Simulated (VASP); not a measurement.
# Si5Ge3 (C2) in VASP: band structure with PBEsol

Aim: the band structure of Si5Ge3 with PBEsol.

All numbers are computed with VASP 6.6.1; they aren't measurements. Logs are shortened: lines on timing, memory, paths and dates and some standing lists are left out, and cuts for length are marked.

**1. The structure**

It takes space group C2 (No. 5, monoclinic). Conventional cell: a = 11.029 Å, b = 11.029 Å, c = 7.799 Å, α = 90.00°, β = 135.00°, γ = 90.00°. Around Si (site symmetry 1) lie 2 Si at 2.36 to 2.37 Å and 2 Ge at 2.39 to 2.40 Å. Si (site symmetry 1) is surrounded by 3 Si at 2.36 to 2.38 Å and 1 Ge at 2.40 Å. Si (site symmetry 1) has 1 Si at 2.35 Å and 3 Ge at 2.38 to 2.40 Å as nearest neighbours. Around Si (site symmetry 2) lie 4 Si at 2.37 to 2.38 Å. Si (site symmetry 1) is surrounded by 3 Si at 2.35 to 2.37 Å and 1 Ge at 2.40 Å. Around Si (site symmetry 2) lie 2 Si at 2.36 Å and 2 Ge at 2.39 Å. Ge (site symmetry 1) is surrounded by 2 Si at 2.39 to 2.40 Å and 2 Ge at 2.43 Å. Ge (site symmetry 1) has 3 Si at 2.39 to 2.40 Å and 1 Ge at 2.43 Å as nearest neighbours.

The cell was built by a generator and needn't be a form met in nature.

**2. Band structure, PBEsol**

The input, INCAR:

```
SYSTEM = Si5Ge3
  PREC = Accurate
  ENCUT = 520
  EDIFF = 1E-7
  ISMEAR = 0
  SIGMA = 0.03
  LREAL = .FALSE.
  LASPH = .TRUE.
  NELM = 80
  ALGO = Normal
  ISIF = 2
  LWAVE = .FALSE.
  LCHARG = .FALSE.
  GGA = PS
  NBANDS = 76
  ICORELEVEL = 1
  LUSENCCL = .FALSE.
```

The input, KPOINTS:

```
regular mesh
0
G
  6 6 6
  0 0 0
```

The input, POSCAR:

```
Si5Ge3                                  
1.0
   -0.0000000000      5.5146734822      5.5146590843
    5.5145255793     -0.0000249344      5.5146840188
    5.5145255793      5.5146984167     -0.0000249345
  Si              Ge            
    10     6
Direct
     0.3722787771328994    0.3723987687071049    0.3775578438424820
     0.3710454233252662    0.3763965414570178    0.8763662329224551
     0.3761918022952681    0.8763662329224551    0.3763965414570178
     0.8777646103175137    0.3775578438424820    0.3723987687071049
     0.8789837845603151    0.3734620393799219    0.8737423219066478
     0.8738118541531151    0.8737423219066478    0.3734620393799219
     0.2498682377527084    0.2501317622472916    0.2501317622472916
     0.2486964819867306    0.2541697817797882    0.7484631578763962
     0.2527661915073102    0.7472338084926898    0.7472338084926898
     0.7486705783570851    0.7484631578763962    0.2541697817797882
     0.3719212637971852    0.8778649745136827    0.8722155498828267
     0.8779982118062983    0.8722155498828267    0.8778649745136827
     0.2485907306414388    0.7483573850022691    0.2544964208288356
     0.7499014288441884    0.2500985711558116    0.2500985711558116
     0.7485554635274565    0.2544964208288356    0.7483573850022691
     0.7529551599952208    0.7470448400047792    0.7470448400047792
```

The input, KPOINTS_OPT:

```
explicit points
6
Reciprocal
 0.0000000000  0.0000000000  0.0000000000 1
 0.3750000000  0.3750000000  0.7500000000 1
 0.5000000000  0.5000000000  0.5000000000 1
 0.6250000000  0.2500000000  0.6250000000 1
 0.5000000000  0.2500000000  0.7500000000 1
 0.5000000000  0.0000000000  0.5000000000 1
```

Potentials or basis: VASP PAW PBE potentials, release 64 (Si, Ge_d).

The run is started by

```bash
$ cat potpaw_PBE.64/Si/POTCAR potpaw_PBE.64/Ge_d/POTCAR > POTCAR
$ mpirun -np 1 vasp_std > vasp.out
```

OUTCAR:

```text
SYSTEM = Si5Ge3
   PREC = Accurate
   ENCUT = 520
   EDIFF = 1E-7
   ISMEAR = 0
   LREAL = .FALSE.
   LASPH = .TRUE.
   NELM = 80
   ISIF = 2
   GGA = PS

 ion  position               nearest neighbor table
   1  0.372  0.372  0.378-   8 2.36   7 2.37  13 2.39  14 2.40
   2  0.371  0.376  0.876-   9 2.36   8 2.37   7 2.38  15 2.40
   3  0.376  0.876  0.376-   9 2.36  10 2.37   7 2.38  13 2.40
   4  0.878  0.378  0.372-  10 2.36   7 2.37  15 2.39  14 2.40
   5  0.879  0.373  0.874-   8 2.35  16 2.38  15 2.39  14 2.40
   6  0.874  0.874  0.373-  10 2.35  16 2.38  13 2.39  14 2.40
[... 8 lines left out ...]
  15  0.749  0.254  0.748-   5 2.39   4 2.39   2 2.40  12 2.43
  16  0.753  0.747  0.747-   5 2.38   6 2.38  11 2.43  12 2.43

  LATTYP: Found a base centered monoclinic cell.
 ALAT       =    13.5078887280
 B/A-ratio  =     0.5773653109
 C/A-ratio  =     0.5773600899
 COS(beta)  =    -0.5773600898

  Lattice vectors:

 A1 = (   5.5145255793,  -5.5146984166,   0.0000249345)
 A2 = (   5.5145255793,   0.0000249345,  -5.5146840188)
 A3 = (   0.0000000000,   5.5146734822,   5.5146590843)

Analysis of symmetry for initial positions (statically):
=====================================================================
 Subroutine PRICEL returns:
 Original cell was already a primitive cell.

 Routine SETGRP: Setting up the symmetry group for a
 base centered monoclinic supercell.

 Subroutine GETGRP returns: Found  1 space group operations
 (whereof  1 operations were pure point group operations)
 out of a pool of  4 trial point group operations.

The static configuration has the point symmetry C_1 .

Analysis of symmetry for dynamics (positions and initial velocities):
=====================================================================
 Subroutine PRICEL returns:
 Original cell was already a primitive cell.

 Routine SETGRP: Setting up the symmetry group for a
 base centered monoclinic supercell.

 Subroutine GETGRP returns: Found  1 space group operations
 (whereof  1 operations were pure point group operations)
 out of a pool of  4 trial point group operations.

The dynamic configuration has the point symmetry C_1 .

 Subroutine INISYM returns: Found  1 space group operations
 (whereof  1 operations are pure point group operations),
 and found     1 'primitive' translations

----------------------------------------------------------------------------------------

                                     Primitive cell

  volume of cell :     335.4135

  direct lattice vectors                    reciprocal lattice vectors
    -0.000000000  5.514673482  5.514659084    -0.090669631  0.090667199  0.090667436
     5.514525579 -0.000024934  5.514684019     0.090669631 -0.090666379  0.090666616
     5.514525579  5.514698417 -0.000024934     0.090669631  0.090666379 -0.090666616

  length of vectors
     7.798915850  7.798828899  7.798839080     0.157041737  0.157040790  0.157040790

  position of ions in fractional coordinates (direct lattice)
     0.372278777  0.372398769  0.377557844
     0.371045423  0.376396541  0.876366233
     0.376191802  0.876366233  0.376396541
     0.877764610  0.377557844  0.372398769
     0.878983785  0.373462039  0.873742322
     0.873811854  0.873742322  0.373462039
[... 8 lines left out ...]
     0.748555464  0.254496421  0.748357385
     0.752955160  0.747044840  0.747044840

  ion indices of the primitive-cell ions
   primitive index   ion index
                 1           1
                 2           2
                 3           3
                 4           4
                 5           5
                 6           6
[... 8 lines left out ...]
                15          15
                16          16

----------------------------------------------------------------------------------------

 KPOINTS: regular mesh

Automatic generation of k-mesh.
 Grid dimensions read from file:
 generate k-points for:    6    6    6

 Generating k-lattice:

  Cartesian coordinates                     Fractional coordinates (reciprocal lattice)
    -0.015111605  0.015111200  0.015111239     0.166666667  0.000000000  0.000000000
     0.015111605 -0.015111063  0.015111103    -0.000000000  0.166666667  0.000000000
     0.015111605  0.015111063 -0.015111103     0.000000000  0.000000000  0.166666667

  Length of vectors
     0.026173623  0.026173465  0.026173465

  Shift w.r.t. Gamma in fractional coordinates (k-lattice)
     0.000000000  0.000000000  0.000000000

 Subroutine IBZKPT returns following result:
 ===========================================

 Found    112 irreducible k-points:

 Following reciprocal coordinates:
            Coordinates               Weight
  0.000000  0.000000  0.000000      1.000000
  0.166667  0.000000  0.000000      2.000000
  0.166667  0.166667  0.166667      2.000000
  0.333333  0.000000  0.000000      2.000000
  0.333333  0.333333  0.333333      2.000000
  0.500000  0.000000  0.000000      1.000000
[... 16 lines left out ...]
  0.333333  0.333333  0.500000      2.000000
 -0.166667  0.166667  0.000000      2.000000
 [... further k-points ...]
   k-points           NKPTS =    112   k-points in BZ     NKDIM =    112   number of bands    NBANDS=     76
   number of dos      NEDOS =    301   number of ions     NIONS =     16
   total plane-waves  NPLWV = 216000
   dimension x,y,z NGX =    60 NGY =   60 NGZ =   60
   dimension x,y,z NGXF=   120 NGYF=  120 NGZF=  120
   ions per type =              10   6
   NGX,Y,Z   is equivalent  to a cutoff of  12.79, 12.79, 12.79 a.u.
   NGXF,Y,Z  is equivalent  to a cutoff of  25.58, 25.58, 25.58 a.u.
 SYSTEM =  Si5Ge3
   PREC   = accura    normal or accurate (medium, high low for compatibility)
   ISTART =      0    job   : 0-new  1-cont  2-samecut
   ICHARG =      2    charge: 1-file 2-atom 10-const
   ISPIN  =      1    spin polarized calculation?
   LNONCOLLINEAR =      F non collinear calculations
   LSORBIT =      F    spin-orbit coupling
   LASPH  =      T    aspherical Exc in radial PAW
   ENCUT  =  520.0 eV  38.22 Ry    6.18 a.u.  14.50 14.50 14.50*2*pi/ulx,y,z
   NELM   =     80;   NELMIN=  2; NELMDL= -5     # of ELM steps
   EDIFF  = 0.1E-06   stopping-criterion for ELM
   LREAL  =      F    real-space projection
   EDIFFG = 0.1E-05   stopping-criterion for IOM
   NSW    =      0    number of steps for IOM
   IBRION =     -1    ionic relax: 0-MD 1-quasi-New 2-CG
   NFREE  =      0    steps in history (QN), initial steepest desc. (CG)
   ISIF   =      2    stress and relaxation
   ISYM   =      2    0-nonsym 1-usesym 2-fastsym
   POTIM  = 0.5000    time-step for ionic-motion
   TEBEG  =    0.0;   TEEND  =   0.0 temperature during run
   PSTRESS=    0.0 pullay stress
   NELECT =     124.0000    total number of electrons
   NUPDOWN=      -1.0000    fix difference up-down
   EMIN   =  10.00;   EMAX   =-10.00  energy-range for DOS
   EFERMI =   0.00;   METHOD = LEGACY
   ISMEAR =     0;   SIGMA  =   0.03  broadening in eV -4-tet -1-fermi 0-gaus
   EFERMI_NEDOS =   21; number of points for ismear=-14 and -15
   IALGO  =     38    algorithm
   IMIX   =      4    mixing-type and parameters
     AMIX     =   0.40;   BMIX     =  1.00
     AMIX_MAG =   1.60;   BMIX_MAG =  1.00
  volume/ion in A,a.u.               =      20.96       141.47
  Fermi-wavevector in a.u.,A,eV,Ry     =   1.174957  2.220346 18.783160  1.380523
  Thomas-Fermi vector in A             =   2.311345
   LORBIT       =      0    0 simple, 1 ext, 2 COOP (PROOUT), +10 PAW based schemes
   GGA     = PS    functional components
   LHFCALC =     F    Hartree Fock is set to
   AEXX    =    0.0000 exact exchange contribution
   IVDW    =     0    specifies the selected vdW correction
   LEPSILON=     F    determine dielectric tensor
   LRPA    =     F    only Hartree local field effects (RPA)
 non-spin polarized calculation
 Gauss-broadening in eV      SIGMA  =   0.03
  energy-cutoff  :      520.00
  volume of cell :      335.41
 maximum number of plane-waves:      9185
 NGX is ok and might be reduce to    60
   NGX = 29   NGY = 29   NGZ = 29

 number of electron     124.0000007 magnetization

 Free energy of the ion-electron system (eV)
  ---------------------------------------------------
  ext. energy  EPLUGINS =         0.00000000
  ---------------------------------------------------
  free energy    TOTEN  =       -86.91868945 eV

  energy without entropy =      -86.91868945  energy(sigma->0) =      -86.91868945

 the core state eigenenergies are
   1-  1s  -1774.7350  2s   -128.6822  2p    -84.7104
   2-  1s  -1774.7127  2s   -128.6640  2p    -84.6918
   3-  1s  -1774.7127  2s   -128.6640  2p    -84.6918
   4-  1s  -1774.7350  2s   -128.6822  2p    -84.7104
   5-  1s  -1774.6924  2s   -128.6488  2p    -84.6765
   6-  1s  -1774.6924  2s   -128.6488  2p    -84.6765
   7-  1s  -1774.6754  2s   -128.6352  2p    -84.6624
   8-  1s  -1774.6261  2s   -128.5965  2p    -84.6231
   9-  1s  -1774.6501  2s   -128.6159  2p    -84.6428
  10-  1s  -1774.6261  2s   -128.5965  2p    -84.6231
  11-  1s -10949.3162  2s  -1361.1540  2p  -1188.0149  3s   -158.0025  3p   -105.1295

  12-  1s -10949.3162  2s  -1361.1540  2p  -1188.0149  3s   -158.0025  3p   -105.1295

  13-  1s -10949.3100  2s  -1361.1502  2p  -1188.0109  3s   -157.9963  3p   -105.1231

  14-  1s -10949.3154  2s  -1361.1563  2p  -1188.0169  3s   -157.9985  3p   -105.1252

  15-  1s -10949.3100  2s  -1361.1503  2p  -1188.0109  3s   -157.9963  3p   -105.1232

  16-  1s -10949.2629  2s  -1361.1067  2p  -1187.9669  3s   -157.9577  3p   -105.0849

 E-fermi :   5.5884     XC(G=0):  -9.7992

 val. band max:        5.4357418789   @ k =   0.0000   0.0000   0.0000
 cond. band min:       5.7800690194   @ k =   0.0000   0.0000   0.0000
 fundamental gap:      0.3443271405
 Fermi energy:         5.5883851398

 k-point     1 :       0.0000    0.0000    0.0000
  band No.  band energies     occupation
      1     -18.9899      2.00000
      2     -18.9730      2.00000
      3     -18.9430      2.00000
      4     -18.9355      2.00000
      5     -18.8747      2.00000
      6     -18.8744      2.00000
[... 66 lines left out ...]
     73       7.5240      0.00000
     74       7.9339      0.00000
[... 1769 lines left out ...]
     73       8.0165      0.00000
     74       8.2177      0.00000

 [... further k-points ...]

 [bands above 74 left out]

------------------------ aborting loop because EDIFF is reached ----------------------------------------

  FORCE on cell =-STRESS in cart. coord.  units (eV):
  Direction    XX          YY          ZZ          XY          YZ          ZX
  --------------------------------------------------------------------------------------
  -------------------------------------------------------------------------------------
  Total       -0.0197202     -0.0204917     -0.0191911      0.0001530     -0.0003037      0.0000896
  in kB       -0.0941979     -0.0978831     -0.0916708      0.0007310     -0.0014507      0.0004278
  external PRESSURE =      -0.0945839 kB  Pullay stress =       0.0000000 kB

 VOLUME and BASIS-vectors are now :
 -----------------------------------------------------------------------------
  energy-cutoff  :      520.00
  volume of cell :      335.41
      direct lattice vectors                 reciprocal lattice vectors
    -0.000000000  5.514673482  5.514659084    -0.090669631  0.090667199  0.090667436
     5.514525579 -0.000024934  5.514684019     0.090669631 -0.090666379  0.090666616
     5.514525579  5.514698417 -0.000024934     0.090669631  0.090666379 -0.090666616

 POSITION                                       TOTAL-FORCE (eV/Angst)
 -----------------------------------------------------------------------------------
      4.13565      4.13510      4.10664         0.000040      0.000223      0.000098
      6.90839      6.87908      4.12188         0.000353      0.000295      0.000192
      6.90839      4.15027      6.90744         0.000353     -0.000295     -0.000200
      4.13565      6.89424      6.92268         0.000038     -0.000224     -0.000103
      6.87774      9.66572      6.90680        -0.000490     -0.000112     -0.000493
      6.87774      6.87830      9.63718        -0.000492      0.000108      0.000491
[... 8 lines left out ...]
      5.53026      8.25500      5.53148        -0.000273      0.000015     -0.000546
      8.23920      8.27201      8.27199        -0.000193     -0.000023      0.000010
 -----------------------------------------------------------------------------------
    total drift:                               -0.000616     -0.000006      0.000015

  FREE ENERGIE OF THE ION-ELECTRON SYSTEM (eV)
  ---------------------------------------------------
  free  energy   TOTEN  =       -86.9186894489 eV

  energy  without entropy=      -86.9186894489  energy(sigma->0) =      -86.91868945
```

Wall time 34 min (1 × NVIDIA H100 80GB with 1 thread of AMD EPYC 7R13 (Zen 3), shared host); peak memory 4 GiB.

Results:

```yaml
Free_energy: -86.9187 eV
Pressure: 0.0 GPa
Band_gap_on_the_k_mesh: 0.34 eV, direct
Band_gap_along_the_path: 0.34 eV, direct
```

Core levels (eV, on the scale of the bands):
```tsv
atom	levels
1 Si	1s -1774.7, 2s -128.7, 2p -84.7
2 Si	1s -1774.7, 2s -128.7, 2p -84.7
3 Si	1s -1774.7, 2s -128.7, 2p -84.7
4 Si	1s -1774.7, 2s -128.7, 2p -84.7
5 Si	1s -1774.7, 2s -128.6, 2p -84.7
6 Si	1s -1774.7, 2s -128.6, 2p -84.7
```

Caveat: the PAW data sets were made with another functional, which shifts forces and pressure a little. A hybrid or GW would open this gap; PBEsol tends to underestimate it.
